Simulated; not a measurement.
An input (plane waves, PAW) for LuN in the rocksalt structure that has something wrong with it:

```yaml
crystal:
  lattice:
    - [0.0, 2.380944102, 2.380944102]
    - [2.380944102, 0.0, 2.380944102]
    - [2.380944102, 2.380944102, 0.0]
  atoms:
    - { symbol: Lu, position: [0.5, 0.5, 0.5] }
    - { symbol: "N", position: [0.0, 0.0, 0.0] }
basis:
  ecutwfc: 420
  ecutrho_ratio: 4
kpoints:
  mp_grid: { grid: [12, 12, 12] }
hamiltonian:
  xc: pbe
scf:
  max_iter: 50
output:
  forces: true
  stress: true
```

Launched as:
```sh
dft run input.yaml --threads 2 --pin off --max-ram 3072MiB --backend cpu --events-out ev --progress --plain --runs-dir out
```

**Question.** What is wrong with it?

**Answer.** No occupation method. Against the sound input: scf.occupations: {"method": "gaussian", "width": 0.05} → null (the cap on iterations is only a precaution).

What the program printed:

```
Error: YAML parse error: `scf.occupations.method` is required: fixed only where the cell keeps a band gap throughout the run, explicit beside scf.occupations.values (under evaluate: without them), else a smearing such as fermi_dirac (scf.occupations.width is optional; its entry in the input reference gives the default)
```

The input was refused before any iteration. It ran for 0.02 s on 2 threads of Intel(R) Xeon(R) 6975P-C (Granite Rapids), on a shared host, peak memory 0.027 GiB. The run before the change (PBE, 420 eV, 12×12×12 mesh) gave:

| run | P (GPa) | gap on the mesh (eV) | cell moment (μB) | largest force component (eV/Å) |
| --- | --- | --- | --- | --- |
| sound | 0.0 | metal | – | 0.000 |

The start was a prototype's sites filled with these elements; the Crystallography Open Database holds the compound in this structure.
